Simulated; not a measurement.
A generator proposed this cell of FeCo3.

```yaml
crystal:
  lattice:
    - [2.49803, 0.00000, 0.00000]
    - [-1.24901, 2.16335, 0.00000]
    - [0.00000, 0.00000, 7.90472]
  atoms:
    - { symbol: Fe, position: [0.33333, 0.66667, 0.50000] }
    - { symbol: Co, position: [0.33333, 0.66667, 0.00000] }
    - { symbol: Co, position: [0.66667, 0.33333, 0.25000] }
    - { symbol: Co, position: [0.66667, 0.33333, 0.75000] }
```

Level of theory: DFT PBE, scalar-relativistic, plane waves, PAW. Settings: cutoff 420 eV, Γ-centred mesh 6×6×2 on the computed 4-atom cell, Gaussian smearing of 0.10 eV; collinear spin from starting moments 4.0 3.0 3.0 -3.0 μB.

The zero of energy is the elements' standard structures at the same level; no fitted shifts are applied.

Problem. Estimate its pressure, forces and energy as it stands.

Solution. The pressure is 7.2 GPa (the mean over three directions, positive in compression), the largest force is 0.48 eV/Å, and the energy is +0.06 eV/atom against the elements. The shortest distance is 2.45 Å.

Problem. How much does it gain on relaxing, and where does it end?

Solution. Relaxing gains under 0.1 eV/atom (the start's value is from the coarse mesh, so the gain is rough) in 11 ionic steps and ends at +0.05 eV/atom on the finer mesh. The symmetry stays P-6m2 (No. 187). The volume per atom grows by 3.8 %, from 10.7 to 11.1 Å³. The shortest distance goes from 2.45 Å (Fe–Co and Co–Co) to 2.47 Å (Co–Co). Conventional cell: a = 2.496 Å, c = 8.218 Å. Around Fe lie 6 Fe at 2.50 Å and 6 Co at 2.55 Å; Co on a site of symmetry -6m2 is surrounded by 12 Co at 2.47–2.50 Å; around Co on a site of symmetry 3m lie 9 Co at 2.47–2.50 Å and 3 Fe at 2.55 Å.

The last run used collinear spin, a 24×24×6 mesh (in the run's order of axes) for its 4-atom cell and Gaussian smearing of 0.10 eV. Another magnetic order may lie lower. The relaxation can't lower the symmetry of the start. A structure relaxed within its symmetry needn't be a true minimum.

Wall times with 4 atoms in the input, where recorded: PBE single point, 7.4 s; PBE cell relaxation (2 runs), 27 s to 4.7 min each. They ran on 4 threads of Intel Xeon at 2.7 GHz. Launch command: `dft run input.yaml --threads 4 --pin off --max-ram 8192MiB --backend cpu --events-out ev --progress --plain --runs-dir out`. Each time covers all that its run computed. The hosts were shared, and the program was a development build.
